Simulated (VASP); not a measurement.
A run of VASP 6.6.1 is set up as follows.

File INCAR:

```
  PREC = Accurate
  ENCUT = 400
  EDIFF = 1E-6
  ISMEAR = 0
  SIGMA = 0.01
  LREAL = F
  LASPH = T
  NELM = 60
  ALGO = Fast
  ISIF = 2
  LWAVE = F
  LCHARG = F
  GGA = PE
  IVDW = 13
  ISYM = 0
```

Contents of KPOINTS:

```
regular mesh
0
Gamma
  1 1 1
```

POSCAR

```
HO                                      
1.0
   12.9224456750      0.0000000000      0.0000000000
    0.0000000000     13.4224456750      0.0000000000
    0.0000000000      0.0000000000     13.9224456750
  O               H             
     2     2
Selective dynamics
Direct
     0.5001445393000026    0.5246140216000015    0.5468873717999969   F   F   F
     0.4997889838677629    0.4795039398155161    0.4499038627695345   T   T   T
     0.4987949522625432    0.4631008201905668    0.5844988928710007   T   T   T
     0.5011787431569396    0.5410030538224904    0.4122972014831529   T   T   T
```

Potentials or basis: VASP PAW PBE potentials, release 64 (O, H).

The run is started by

```console
$ cat potpaw_PBE.64/O/POTCAR potpaw_PBE.64/H/POTCAR > POTCAR
$ mpirun -np 4 vasp_gam > vasp.out
```

(1) Predict the dispersion energy per atom.

(2) Predict the gap between the frontier levels.

(3) What does it give for the largest force?

Results:

(1) -0.005 eV.

(2) 4.03 eV.

(3) 0.023 eV/Å.

The PBE+D4 single point behind this (4 atoms in its input) took 18 s (wall time) on 4 MPI ranks of Intel Xeon 6975P-C (Granite Rapids). The host was shared, so the time is rough.
